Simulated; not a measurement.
AuCu3-type CaSn3

Method: PBE, scalar-relativistic; no spin polarisation; PAW, 420 eV, Γ-centred 8×8×8 mesh, 0.05 eV Gaussian smearing; PAW files: the program's generated set soft_2.

```xyz
4
Lattice="4.7756 0.0000 0.0000 0.0000 4.7756 0.0000 0.0000 0.0000 4.7756" Properties=species:S:1:pos:R:3 pbc="T T T"
Ca    0.0000    0.0000    0.0000
Sn    0.0000    2.3878    2.3878
Sn    2.3878    2.3878    0.0000
Sn    2.3878    0.0000    2.3878
```

The compound is reported in the structure type of the start.

The geometry was relaxed with PBE and stays fixed; the gap of the first row includes a band path, the others are on their meshes. A negative pressure means that the level wants a smaller cell.

```tsv
level	k-mesh	gap (eV)	P (GPa)	rough cost (core-min)
PBE	8×8×8	metal	0.0	–
PBE with spin–orbit coupling	8×8×8	metal	0.0	2.2
PBEsol	8×8×8	metal	-2.5	0.26
r²SCAN	8×8×8, 500 eV	metal	-1.1	0.7
```

(1) Give the gap and the pressure for HSE06 (4×4×4).

(2) What do the gap and the pressure become under LDA (8×8×8)?

Answers:

(1) Gap zero (metallic), pressure -1.2 GPa; cost of the order of 120 core-seconds.

(2) Gap zero (metallic), pressure -4.1 GPa; cost of the order of 15 core-seconds.

**Why the levels differ.**

To first order a pressure P at this geometry moves the equilibrium volume by ΔV/V ≈ P/B0, with B0 = 45 GPa from PBE's equation of state: r²SCAN −1.07/44.8 = −2.4 %, about 26.6 Å³/atom; PBEsol −2.48/44.8 = −5.5 %, about 25.7 Å³/atom; LDA −4.10/44.8 = −9.2 %, about 24.7 Å³/atom; HSE06 −1.16/44.8 = −2.6 %, about 26.5 Å³/atom (from 27.23). These are estimates, not relaxations, and those over 6 % overshoot where the cell shrinks, since it stiffens.

The pressures rise from LDA over PBEsol to PBE. The gradient terms favour an uneven density and so weaken the binding; PBEsol's are smaller than PBE's, and LDA has none.

The hybrid's mesh is coarser. The hybrid's pressure is less tightly converged. Pressures are a third of the stress tensor's trace; costs are rough, on shared cores.
